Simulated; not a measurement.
The elements of this relaxed trial crystal are hidden behind letters.

```
lattice vectors (Å)
   3.4695    0.0000    0.0000
  -1.7348    3.0047    0.0000
   0.0000    0.0000    5.9126
fractional positions
X 0.0000 0.0000 0.6992
X 0.0000 0.0000 0.3008
X 0.6667 0.3333 0.0000
Z 0.6667 0.3333 0.5000
Z 0.3333 0.6667 0.0000
```

These are results of DFT PBE, scalar-relativistic, plane waves, PAW, not measurements. Plane waves to 420 eV, a 12×12×6 mesh through Γ for the 5-atom cell and 0.10 eV Gaussian smearing; no spin polarisation.

```
Space group                                : P-6m2 (No. 187)
Conventional cell                          : a = 3.470 Å, c = 5.913 Å
Volume per atom                            : 12.33 Å³
Density                                    : 4.52 g/cm³
Energy over the elements                   : +0.18 eV/atom
Gap on the 12×12×6 mesh of the 5-atom cell : 0 eV (a metal)
```

Energies are uncorrected and count from the elements' standard states at the same level.

Question: X is a d-block element of period 4 and Z is a p-block element of period 2. Which elements are they?

Answer: X = Ti, Z = C, so the formula is Ti3C2. Density times volume gives a mean mass of 4.52 × 12.33/1.6605 = 33.6 u per atom, and this set has 33.5 u. Among the elements that the hints allow, noble gases aside, only these give it. Ti on a site of symmetry 3m is surrounded by 3 C at 2.32 Å, 1 Ti at 2.36 Å, 3 C at 2.68 Å and 3 Ti at 2.68 Å; Ti on a site of symmetry -6m2 has 3 C at 2.00 Å and 6 Ti at 2.68 Å; around C on its first site lie 6 Ti at 2.32 Å; 1 more site not described.

Symmetry constrained the relaxation, so the result can be a saddle point. Another cell of Ti3C2 relaxed alike, in P-3m1, lies 0.92 eV/atom lower, so this cell isn't the stable form at this level.

Wall-clock times with 5 atoms in the input, where recorded: PBE single point (2 runs), 4 to 16 s each; PBE cell relaxation (3 runs), 44 to 48 s each. They ran on one thread of Intel Xeon Platinum 8259CL (Skylake/Cascade Lake). Launch command: `dft run input.yaml --threads 1 --pin off --max-ram 2560MiB --backend cpu --events-out ev --progress --plain --runs-dir out`. The times give a sense of scale, and aren't a controlled comparison. The hosts were shared, and the program was a development build.
